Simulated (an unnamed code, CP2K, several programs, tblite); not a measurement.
Energy against volume for an ordered 4-atom cell of ZnSnP2 on the zincblende lattice (R3m), at fixed shape and fractional coordinates, computed by several methods (PBE and r2SCAN, where shown, with plane waves in the unnamed code); the cell shown is that of r2SCAN. With free coordinates or axes held, a curve is too stiff, and on another method's shape its minimum isn't the method's own volume. Space group R3m (No. 160), trigonal; a = 4.002 Å, c = 19.589 Å in the conventional setting, 22.64 Å³ an atom. Around Zn lie 4 P at 2.36–2.48 Å; around Sn lie 4 P at 2.46–2.57 Å; around P lie 3 Zn at 2.36 Å and 1 Sn at 2.46 Å; around P lie 1 Zn at 2.48 Å and 3 Sn at 2.57 Å. Computed, not measured; no magnetism was allowed, and whether the structure is a known phase isn't checked. Energies count from each curve's lowest point; fits are third-order Birch-Murnaghan.

```
CELL_PARAMETERS angstrom
2.00094 1.15524 6.52963
-2.00094 1.15524 6.52963
0.00000 -2.31048 6.52963
ATOMIC_POSITIONS crystal
Zn 0.00884 0.00884 0.00884
Sn 0.49215 0.49215 0.49215
P 0.36666 0.36666 0.36666
P 0.88235 0.88235 0.88235
```

Problem. PBE/SZV (CP2K), on the shape of the cell shown, gives
```csv
V (Å³/atom),E (meV/atom)
19.924,267.67
21.282,122.67
22.640,38.92
23.999,1.56
25.357,0.00
```
What equilibrium volume and bulk modulus follow?

Solution. V₀ = 24.73 Å³ an atom and B₀ = 66 GPa. The lowest point lies at an end of the range, so the fit is barely bracketed.

GFN1-xTB (tblite), on the shape of the cell shown, as a cluster of 108 atoms at the zone centre:
```csv
V (Å³/atom),E (meV/atom)
19.924,174.97
21.282,71.09
22.640,15.95
23.999,0.00
25.357,13.33
```
V₀ = 24.01 Å³ an atom and B₀ = 62 GPa.

r2SCAN, on the shape of its own relaxed cell:

| V (Å³/atom) | E (meV/atom) |
| --- | --- |
| 21.282 | 21.08 |
| 21.961 | 4.96 |
| 22.640 | 0.00 |
| 23.320 | 4.42 |
| 23.999 | 16.70 |

V₀ = 22.64 Å³ an atom and B₀ = 73 GPa.

Problem. PBE, on the shape of its own relaxed cell, gives
```csv
V (Å³/atom),E (meV/atom)
21.875,19.51
22.573,4.69
23.271,0.00
23.969,3.89
24.667,15.02
```
What equilibrium volume and bulk modulus follow?

Solution. V₀ = 23.28 Å³ an atom and B₀ = 65 GPa.

light PBE (260 eV and a coarse mesh), on the shape of the cell shown:
```csv
V (Å³/atom),E (meV/atom)
20.829,72.87
21.735,34.49
22.640,11.33
23.546,0.00
24.452,9.09
25.357,28.23
```
The points scatter about the fit by more than 0.3 meV an atom, since at so low a cutoff the number of plane waves jumps with the volume, so no fit is quoted.

Wall-clock times, where recorded: PBE single point in the unnamed code (11 runs, 4 atoms), 1.1 to 3.9 s each on 2 threads; r2SCAN single point in the unnamed code (5 runs, 4 atoms), 9.6 to 11 s each on 2 threads. They ran on Arm Neoverse V1. The times give a sense of scale, and aren't a controlled comparison. The hosts were shared, and the unnamed code was a development build.
